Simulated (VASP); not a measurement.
# MnO: surface energy

MnO, slab, 12 atoms in the cell. PBE; PAW potentials Mn_pv, O (PBE set).

Crystal: MnO, Fm-3m; Vacuum (Å): 12; k-point spacing in the plane (1/Å): 0.25; Face: (1 1 0); Atomic planes: 6; Free planes on each face: 2; Starting cell: bulk cell relaxed first with the same functional.

## Input

INCAR.step1:
```
SYSTEM = MnO
PREC = Accurate
ENCUT = 525
EDIFF = 1E-6
ISMEAR = 1
SIGMA = 0.1
LREAL = .False.
LASPH = .True.
ALGO = Normal
NELM = 120
LWAVE = .False.
LCHARG = .False.
GGA = PE
KPAR = 8
ISPIN = 2
MAGMOM = 4 0
LMAXMIX = 4
LORBIT = 11
```

INCAR.step2, as INCAR.step1 but for:
```
- MAGMOM = 4 0
+ MAGMOM = 4 4 4 4 4 4 0 0 0 0 0 0
```

INCAR.step3, as INCAR.step2 but for:
```
+ LVHAR = .True.
+ LVACPOTAV = .True.
+ LDIPOL = .True.
+ IDIPOL = 3
+ DIPOL = 0.5 0.5 0.5
+ IBRION = 2
+ NSW = 80
+ EDIFFG = -0.02
+ ISIF = 2
```

KPOINTS.step1:
```
Automatic mesh
0
Gamma
  9 6 34
  0 0 0
```

KPOINTS.step2:
```
Automatic mesh
0
Gamma
  9 6 1
  0 0 0
```

POSCAR.step1:
```
MnO
1.0
    3.1413352197      0.0000000000      0.0000000000
    0.0000000000      4.4425188716      0.0000000000
    1.5706676099      2.2212594358      1.5706676099
Mn O
1 1
Direct
    0.0000000000      0.0000000000      0.0000000000
    0.0000000000      0.5000000000      0.0000000000
```

POSCAR.step2:
```
MnO
1.0
    3.1413352197      0.0000000000      0.0000000000
    0.0000000000      4.4425188716      0.0000000000
    0.0000000000      0.0000000000     19.8533380480
Mn O
6 6
Direct
    0.2500000000      0.2500000000      0.3022161807
    0.7500000000      0.7500000000      0.3813297084
    0.2500000000      0.2500000000      0.4604432361
    0.7500000000      0.7500000000      0.5395567639
    0.2500000000      0.2500000000      0.6186702916
    0.7500000000      0.7500000000      0.6977838193
    0.2500000000      0.7500000000      0.3022161807
    0.7500000000      0.2500000000      0.3813297084
    0.2500000000      0.7500000000      0.4604432361
    0.7500000000      0.2500000000      0.5395567639
    0.2500000000      0.7500000000      0.6186702916
    0.7500000000      0.2500000000      0.6977838193
```

POSCAR.step3:
```
MnO
1.0
    3.1413352197      0.0000000000      0.0000000000
    0.0000000000      4.4425188716      0.0000000000
    0.0000000000      0.0000000000     19.8533380480
Mn O
6 6
Selective dynamics
Direct
    0.2500000000      0.2500000000      0.3022161807  T T T
    0.7500000000      0.7500000000      0.3813297084  T T T
    0.2500000000      0.2500000000      0.4604432361  F F F
    0.7500000000      0.7500000000      0.5395567639  F F F
    0.2500000000      0.2500000000      0.6186702916  T T T
    0.7500000000      0.7500000000      0.6977838193  T T T
    0.2500000000      0.7500000000      0.3022161807  T T T
    0.7500000000      0.2500000000      0.3813297084  T T T
    0.2500000000      0.7500000000      0.4604432361  F F F
    0.7500000000      0.2500000000      0.5395567639  F F F
    0.2500000000      0.7500000000      0.6186702916  T T T
    0.7500000000      0.2500000000      0.6977838193  T T T
```

Commands (each step's output is kept before the next begins):
```
cat potpaw_PBE.64/Mn_pv/POTCAR potpaw_PBE.64/O/POTCAR > POTCAR
cp INCAR.step1 INCAR
cp KPOINTS.step1 KPOINTS
cp POSCAR.step1 POSCAR
mpirun -np 8 vasp_std > vasp.out
rm WAVECAR CHG
cp INCAR.step2 INCAR
cp KPOINTS.step2 KPOINTS
cp POSCAR.step2 POSCAR
mpirun -np 8 vasp_std > vasp.out
rm WAVECAR CHG
cp INCAR.step3 INCAR
cp POSCAR.step3 POSCAR
mpirun -np 8 vasp_std > vasp.out
```

## Result

- Surface energy (J/m²): 1.13
- Surface energy, atoms not relaxed (J/m²): 1.31
- Work function, upper and lower face (eV): 3.41, 3.41

Work function: 3.41 eV on both faces.

Spacings from the top against the bulk: -11.3 %, +2.8 %, +0.0 %.

Limits: The moments start parallel, and no other order was tried.

VASP 6.6.1 took 1721 s on 8 cores (Intel Xeon 6975P-C (Granite Rapids)), a shared host.
